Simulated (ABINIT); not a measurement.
CoGe2: single point with PBEsol+U

CoGe2:

```
Co Ge
1.0
     4.02390    0.00000    0.00000
     0.00000    4.02390    0.00000
     0.00000    0.00000    2.65338
Co Ge
1 2
Direct
  0.00000 0.00000 0.00000
  0.50000 0.00000 0.50000
  0.00000 0.50000 0.50000
```

The cell was built by a generator and needn't be a form met in nature.

The cell isn't the ideal one: cell squeezed.

```
Program             : ABINIT 10.8.3 (patched build)
Task                : single point
Functional          : PBEsol
Potentials or basis : unnamed-code PAW PBE default generated set, frozen core
Cutoff              : 435 eV
k mesh              : 5 × 5 × 8
Occupations         : fermi-dirac, width 0.05 eV
Spin                : collinear spin, ferromagnetic start
Starting moments    : [2.0, 0.0, 0.0] μB
Hubbard terms       : Co d U = 6.2 eV, J = 0.9 eV
```

```json
{
 "Pressure": "0.0 GPa",
 "Band gap on the k mesh": "none (metal or under the smearing width)",
 "Net moment": "0.57 μB per cell",
 "Site moments": "Co +0.60; Ge -0.02 μB"
}
```

Stress tensor (GPa, compression positive):
```
-0.82  0.00  0.00
 0.00 -0.82  0.00
 0.00  0.00  1.58
```

Levels at points of the mesh, in eV from the Fermi level:
Spin up:
| k point | band 19 | band 20 | band 21 | band 22 | band 23 | band 24 | band 25 | band 26 | band 27 | band 28 |
| --- | --- | --- | --- | --- | --- | --- | --- | --- | --- | --- |
| (0.00, 0.00, 0.00) | -4.20 | -2.87 | -2.06 | -2.06 | -0.58 | 2.20 | 3.86 | 3.86 | 6.32 | 9.10 |
| (0.00, 0.00, 0.50) | -5.03 | -2.49 | -2.26 | -1.69 | 1.67 | 2.19 | 2.19 | 4.51 | 4.51 | 4.76 |
Spin down:
| k point | band 20 | band 21 | band 22 | band 23 | band 24 | band 25 |
| --- | --- | --- | --- | --- | --- | --- |
| (0.00, 0.00, 0.00) | -2.22 | -1.80 | -1.80 | 1.14 | 2.75 | 3.85 |
| (0.00, 0.00, 0.50) | -2.27 | -2.16 | 1.72 | 2.31 | 2.31 | 2.82 |

Eigenvalues of the final occupation matrices:
```csv
site,spin,trace,eigenvalues
atom 1,1,4.41,0.85 0.85 0.86 0.90 0.94
atom 1,2,3.78,0.54 0.66 0.84 0.84 0.89
```

Run time: 4.5 min on 1 thread of Arm Neoverse V2, with other jobs on the host, peak memory 0.36 GiB.

Caveat: the PAW data sets were made with another functional, which shifts forces and pressure a little; the U is typed as a test and isn't derived for this compound; the atomic spheres overlap. The state reached can hang on the start; a lower one may exist.
